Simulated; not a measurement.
**K₃YV₂O₈, a strained cell with displaced atoms**

```
CELL_PARAMETERS angstrom
5.93662 0.08259 -0.04192
-2.89678 5.08786 -0.07193
-0.05431 -0.13897 7.82664
ATOMIC_POSITIONS crystal
Y 0.01442 0.98986 0.47721
V 0.65603 0.34476 0.74974
V 0.34133 0.67028 0.26630
O 0.67754 0.35126 0.95650
O 0.31928 0.66288 0.06088
O 0.32263 0.18741 0.67918
O 0.82102 0.16689 0.66467
O 0.83008 0.65240 0.68390
O 0.16383 0.35607 0.32725
O 0.17266 0.81681 0.33021
O 0.64599 0.82829 0.32373
K 0.68370 0.33938 0.30195
K 0.32797 0.68034 0.70723
K 0.02247 0.01245 0.98622
```

Single point with PBE, collinear spin. Cutoff 420 eV, PAW datasets, 4×4×3 (shifted by 0.5, 0.5, 0.5 steps) k mesh, fermi-dirac filling (width 0.1 eV).

The state carries no moments; the state need not be the lowest.

Task: What is the character of the valence top and the conduction bottom?

Result: Within 0.7 eV of the edges, the states project mainly on O p (96 %) below the gap and on V d (63 %) and O p (25 %) above it.

Task: What is the band gap?

Result: The gap on the k mesh is 3.42 eV; the mesh may miss the band edges, so the true gap of this level can be smaller.

Task: Is it stable against the elements?

Result: -2.50 eV an atom against the elements' usual phases (free molecules for gases, crystals otherwise, with no correction for O₂ or N₂), so it is bound against them; other compounds may still compete. Relaxing would lower it.

Task: What do density and ELF say about some of the short contacts?

Result: V–O at 1.61 Å: least valence density 1.80 e/Å³ and ELF 0.39 there. Y–O at 2.03 Å: least valence density 0.72 e/Å³ and ELF 0.21 there. K–O at 2.71 Å: least valence density 0.12 e/Å³ and ELF 0.04 there, a closed-shell (ionic or weak) contact. Both are smooth PAW fields, read partly inside the augmentation spheres.

Origin: a strained cell with displaced atoms, so it need not be a known compound. Caveats: an odd or shifted mesh can miss the band edges, so this level's true gap may be smaller; atoms or cell far from equilibrium.

Cost: the run behind this (14 atoms in its input) took 3.1 min (wall time) on 2 threads (processor not recorded). The program was a development build.
